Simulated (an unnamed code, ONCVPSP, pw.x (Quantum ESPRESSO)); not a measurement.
## hydrogen: does the ONCV potential hold in the solid?

ONCVPSP 4.0.1.1 (patched build) input, shortened (lines: element, Z, core and valence counts, functional; n l f; lmax; l rc ep ncon nbas qcut; lloc lpopt rc5 dvloc0; l nproj debl; icmod fcfact rcfact), LDA (Perdew-Wang 92), scalar-relativistic:

```
  H 1.00    0    1  -001012      upf
    1    0    1.00
    1
    0    1.34    0.00    4    8    5.70
    1    1.20    0.26    4    8    6.70
    4    5    0.90    3.00
    0    2    3.80
    1    2    2.90
    0    0.00    0.00
```

Atomic tests: cutoffs needed: 11 Ha and 17 Ha (the cutoffs (Ha) at which the residual kinetic energy of the hardest occupied pseudo-wave falls to 1 and 0.1 mHa per electron); ghost test: no bound ghost flagged; no localised positive-energy state flagged.

Crystal test: fcc H in pw.x 7.5, no spin, 18³ k-points, Fermi–Dirac smearing 0.01 Ry, cutoffs 40/160 Ry. The reference is all-electron LAPW (unnamed code) with the same functional, mesh and smearing; V0 and B0 come from Birch–Murnaghan fits to the pressures at five volumes. Errors are pseudo minus all-electron; Δ is the rms difference of the E(V) curves that follow from these fits, minima aligned, over ±6 % about the mean V0. Mesh and smearing are coarse, so the numbers serve the comparison and aren't converged zero-temperature values; the lattice is a test structure that the element need not adopt.

All-electron: a0 = 2.267 Å (V0 = 2.91 Å³/atom), B0 = 114.7 GPa.

**Question.** How far does the potential miss the all-electron equation of state?

**Answer.** mean pressure error (GPa): +0.33; a0 (Å): 2.269; a0 error (%): +0.10; B0 error (%): -0.1; Δ (meV/atom): 0.2.

| V (Å³/atom) | P all-electron (GPa) | P pseudo (GPa) |
| --- | --- | --- |
| 2.769 | 6.24 | 6.62 |
| 2.842 | 2.89 | 3.24 |
| 2.915 | -0.13 | 0.20 |
| 2.988 | -2.84 | -2.53 |
| 3.061 | -5.28 | -5.00 |

**Question.** At the middle volume, how do free energy and pressure move when the wave cutoff is lowered (ecutrho kept at four times it)?

**Answer.**

| cutoff (Ry) | shift of F (meV/atom) | shift of P (GPa) |
| --- | --- | --- |
| 18 | +85.1 | -10.71 |
| 24 | +20.8 | -4.12 |
| 32 | +1.3 | -0.58 |

The run at the middle volume (195 k-points, 4 iterations) took about 1.2 s on one core of a shared host (Intel(R) Xeon(R) 6975P-C, 192 threads, 1488 GiB, load 30).
